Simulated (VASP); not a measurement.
The system is Te2Pb.

```
Pb Te
1.0
     2.16819    1.25180    6.10155
    -2.16819    1.25180    6.10155
     0.00000   -2.50361    6.10155
Pb Te
1 2
Cartesian
  0.0000 0.0000 -0.0229
  0.0000 0.0000 8.0687
  0.0000 0.0000 4.1573
```

The cell was built by a generator and needn't be a form met in nature.

Base run:

| Quantity | Value |
| --- | --- |
| Program | VASP 6.6.1 |
| Functional | r2SCAN |
| Potentials or basis | VASP PAW PBE potentials, release 64 (Pb_d, Te) |
| Cutoff | 520 eV |
| k mesh | 6 × 6 × 6 |
| Occupations | fermi-dirac, width 0.02 eV |
| Spin | no spin polarisation |

Its results: band gap on the k mesh none (metal or under the smearing width); pressure 0.9 GPa.

Q: The run is repeated on the same cell with these changes: functional from r2SCAN to PBE; further incar settings from ALGO = Normal; EDIFF = 1e-06; NBANDS = 20 to ALGO = Fast; EDIFF = 1e-07; NBANDS = 20. What comes out?

A: Band gap on the k mesh none (metal or under the smearing width); pressure 1.5 GPa.

Caveats: the PAW data sets were made with another functional, which shifts forces and pressure a little (some runs).

Not every run made on this cell is shown here.

Wall time of the runs with 3 atoms in the input: PBE single point, 1.8 min; r2SCAN single point, 4.8 min. They ran on one MPI rank of Intel Xeon Platinum 8488C (Sapphire Rapids). Launch command: `mpirun -np 1 vasp_std > vasp.out`. Each time covers all that its run computed. The hosts were shared with other jobs, which can slow a run.
